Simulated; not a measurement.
## Charge transition levels of Cd started on a Si site in α-quartz SiO2

Supercell of 72 atoms (a = 9.902 Å, b = 9.902 Å, c = 10.886 Å, α = 90.00°, β = 90.00°, γ = 120.00°), the single k point (¼, ¼, ¼) without its symmetry partners, the program with PAW and plane waves, without spin–orbit coupling. Each charge state was relaxed with PBEsol; other functionals are single points on PBEsol atoms unless said otherwise; where several starts ran, each row takes the lowest. The valence top and gap of the host come from its small cell on a dense mesh, with the band extrema sought between the mesh points, lined up by the mean potential. Energies hold the monopole and alignment terms (assumed dielectric constant 4.5) and put the Fermi level at the host's valence top.

HSE06 (host gap 7.67 eV):

```tsv
charge	energy less that of q = +1 (eV)	moment (μB)	nearest atoms to the placed atom or the middle of the vacant sites (Å)
+1	0.000	1.0 (absolute 3.3)	O 2.04, O 2.04, O 2.08, O 2.08
0	1.012	2.0	O 2.04, O 2.04, O 2.04, O 2.04
−1	2.834	1.0	O 2.02, O 2.02, O 2.09, O 2.09
−2	6.062	0 (no spin)	O 2.09, O 2.09, O 2.11, O 2.11
```

(1) Where do the HSE06 transition levels lie? A level (q/q′) is [E(q′) − E(q)]/(q − q′).

PBEsol (host gap 5.72 eV):

| charge | energy less that of q = +1 (eV) | moment (μB) | nearest atoms to the placed atom or the middle of the vacant sites (Å) |
| --- | --- | --- | --- |
| +1 | 0.000 | 3.0 | O 2.04, O 2.04, O 2.07, O 2.07 |
| 0 | -0.030 | 2.0 | O 2.04, O 2.04, O 2.04, O 2.04 |
| −1 | 1.080 | 1.0 | O 2.02, O 2.02, O 2.09, O 2.09 |
| −2 | 3.615 | 0 (no spin) | O 2.09, O 2.09, O 2.11, O 2.11 |

(2) Where do the PBEsol transition levels lie? A level (q/q′) is [E(q′) − E(q)]/(q − q′).

HSE06 (atoms relaxed with HSE06) (host gap 7.67 eV):

```tsv
charge	energy less that of q = 0 (eV)	moment (μB)	nearest atoms to the placed atom or the middle of the vacant sites (Å)
0	0.000	2.0	O 2.00, O 2.00, O 2.24, O 2.24
−1	2.144	1.0	O 2.02, O 2.02, O 2.08, O 2.08
−2	5.389	0 (no spin)	O 2.09, O 2.09, O 2.11, O 2.11
```

(3) Where do the HSE06 (atoms relaxed with HSE06) transition levels lie? A level (q/q′) is [E(q′) − E(q)]/(q − q′).

r²SCAN (host gap 6.49 eV):

```
charge  energy less that of q = 0 (eV)  moment (μB)  nearest atoms to the placed atom or the middle of the vacant sites (Å)
     0                           0.000          2.0                                          O 2.04, O 2.04, O 2.04, O 2.04
    −1                           1.228          1.0                                          O 2.02, O 2.02, O 2.09, O 2.09
    −2                           3.970  0 (no spin)                                          O 2.09, O 2.09, O 2.11, O 2.11
```

(4) Where do the r²SCAN transition levels lie? A level (q/q′) is [E(q′) − E(q)]/(q − q′).

(5) By HSE06 the formation energies against the elements at the valence top are 11.17 eV (q = +1), 12.18 eV (q = 0), 14.00 eV (q = −1), 17.23 eV (q = −2). Which of these states is stable with the Fermi level 3.83 eV above the valence top?

A level within a few tenths of an eV of an edge may be shallow, or near the edge only because that functional's gap is too small. A cell of this size at one k point can't place a shallow carrier.

Semilocal functionals tend to spread a hole or an electron that a hybrid traps, and a hybrid on PBEsol atoms lacks the distortion that traps it.

The alignment term reaches 0.48 eV here, and the levels are uncertain by a good part of that.

A level outside the gap means that one of its two charge states isn't stable for a Fermi level in the gap, in this cell.

Answers

(1) Among the charges computed, from the valence top: (+1/0) at 1.01 eV; (0/−1) at 1.82 eV; (−1/−2) at 3.23 eV.

(2) Among the charges computed, from the valence top: (+1/0) at -0.03 eV, below the gap; (0/−1) at 1.11 eV; (−1/−2) at 2.53 eV.

(3) Among the charges computed, from the valence top: (0/−1) at 2.14 eV; (−1/−2) at 3.24 eV.

(4) Among the charges computed, from the valence top: (0/−1) at 1.23 eV; (−1/−2) at 2.74 eV.

(5) E(q) + q·E_F gives 15.00 eV (q = +1), 12.18 eV (q = 0), 10.17 eV (q = −1), 9.57 eV (q = −2), so q = −2 (charges beyond the list could lie lower).

Cd behaves as a deep double acceptor: it brings two valence electrons to a site where Si supplies four. The doubly negative state can be read as Cd²⁺ with a filled 4d shell, and removing electrons from it probably leaves holes in O 2p lone-pair orbitals rather than oxidising Cd further. The moments of the neutral and singly negative states fit two parallel holes and one hole.

Every functional puts (0/−1) below (−1/−2), so the singly negative state has its own stability window among the charges computed. Relaxation with HSE06 raises (0/−1) from 1.82 to 2.14 eV but hardly moves (−1/−2). The neutral centre now has two Cd–O distances stretched to 2.24 Å, which suggests that its holes settle on those two oxygens, weakening their bonds to Cd. A donor level is less secure, since HSE06 and PBEsol disagree on both its position and the spin coupling of the positive state. The large formation energies refer to elemental Si, the least favourable limit for replacing Si, and so don't rule out incorporation under oxygen-rich conditions.

Wall times, where recorded: PBEsol single point (5 runs, 2 to 72 atoms), 1.7 to 27 s each on 7 to 8 threads, plus one NVIDIA GB300 GPU for 3 of the runs; r2SCAN single point (8 runs, 2 to 72 atoms), 1.9 to 37 s each on 2 to 8 threads, plus one NVIDIA GB200 or GB300 GPU for 5 of the runs; PBEsol relaxation (4 runs, 72 atoms), 5.4 to 18 s each on one NVIDIA GB200 or GB300 GPU, with 8 threads; HSE06 single point (9 runs, 2 to 72 atoms), 3.9 s to 23 min each on 2 to 8 threads, plus one NVIDIA GB200 or GB300 GPU for 6 of the runs; HSE06 relaxation (5 runs, 72 atoms), 31 s to 4.6 min each on 7 to 8 threads, plus one NVIDIA GB200 or GB300 GPU for 4 of the runs. They ran on 2 to 8 threads of Arm Neoverse V2 (where recorded), plus one NVIDIA GB200 or GB300 GPU for 22 of the runs. The times give a sense of scale, and aren't a controlled comparison. Some machines were shared, so the times are rough. The program was a development build.
